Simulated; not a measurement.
# Guessed and relaxed cells of Be3ZnSe4

The guess for Be3ZnSe4 was proposed by analogy with related compounds (I-42m, No. 121). Its size is a guess.

start.cif

```cif
data_structure
_symmetry_space_group_name_H-M 'P 1'
_symmetry_Int_Tables_number 1
_cell_length_a 6.3932
_cell_length_b 6.3932
_cell_length_c 6.3932
_cell_angle_alpha 131.810
_cell_angle_beta 131.810
_cell_angle_gamma 70.529
_cell_volume 142.24
loop_
_atom_site_label
_atom_site_type_symbol
_atom_site_fract_x
_atom_site_fract_y
_atom_site_fract_z
_atom_site_occupancy
Be1 Be 0.50000 0.50000 0.00000 1
Be2 Be 0.75000 0.25000 0.50000 1
Be3 Be 0.25000 0.75000 0.50000 1
Zn1 Zn 0.00000 0.00000 0.00000 1
Se1 Se 0.13100 0.13100 0.52400 1
Se2 Se 0.60700 0.60700 0.47600 1
Se3 Se 0.39300 0.86900 0.00000 1
Se4 Se 0.86900 0.39300 0.00000 1
```

Theory: DFT PBE, scalar-relativistic, plane waves, PAW. Cutoff 420 eV, Gaussian smearing, Γ-centred meshes. Cell and atoms relax first on a coarse mesh, the cell is then made exact in the group found at 0.06 to 0.08 Å, and last on a converged mesh; the steps can't lower the symmetry of their start. No spin polarisation.

end.cif

```cif
data_structure
_symmetry_space_group_name_H-M 'P 1'
_symmetry_Int_Tables_number 1
_cell_length_a 6.4996
_cell_length_b 6.4996
_cell_length_c 6.4996
_cell_angle_alpha 131.673
_cell_angle_beta 131.673
_cell_angle_gamma 70.746
_cell_volume 150.06
loop_
_atom_site_label
_atom_site_type_symbol
_atom_site_fract_x
_atom_site_fract_y
_atom_site_fract_z
_atom_site_occupancy
Be1 Be 0.50000 0.50000 0.00000 1
Be2 Be 0.75000 0.25000 0.50000 1
Be3 Be 0.25000 0.75000 0.50000 1
Zn1 Zn 0.00000 0.00000 0.00000 1
Se1 Se 0.13500 0.13500 0.53311 1
Se2 Se 0.60189 0.60189 0.46689 1
Se3 Se 0.39811 0.86500 0.00000 1
Se4 Se 0.86500 0.39811 0.00000 1
```

The symmetry stays I-42m (No. 121). The volume per atom grows by 5.5 %, from 17.8 to 18.8 Å³. The shortest distance goes from 2.23 Å (Be–Se) to 2.24 Å (Be–Se).

For Be3ZnSe4, the volume per atom is 18.76 Å³. The density is 4.52 g/cm³, the energy over the elements is −0.758 eV/atom and the gap on the 6×6×6 mesh of the 8-atom cell is 2.74 eV.

Energies over the elements count from the elements' standard structures at the same level, with no fitted energy shifts. Whether it is stable depends on the other phases of the system, which aren't compared here.

The last run used Gaussian smearing of 0.02 eV. Kohn–Sham gaps at this level usually fall short of measured ones. The reference form of Se is held partly by dispersion forces, which this level lacks. A later test with randomly moved atoms came back to the same energy, though modes that don't fit the test's cell weren't probed.

Time and hardware: of two of the runs behind this (PBE cell relaxation; inputs of 8 atoms), the shorter took 9.5 s of wall time and the longer 30 s, on one thread of Intel Xeon 6975P-C (Granite Rapids). Launch command: `dft run input.yaml --threads 1 --pin off --max-ram 2560MiB --backend cpu --events-out ev --progress --plain --runs-dir out`. The hosts were shared, so the times are rough. The program was a development build.
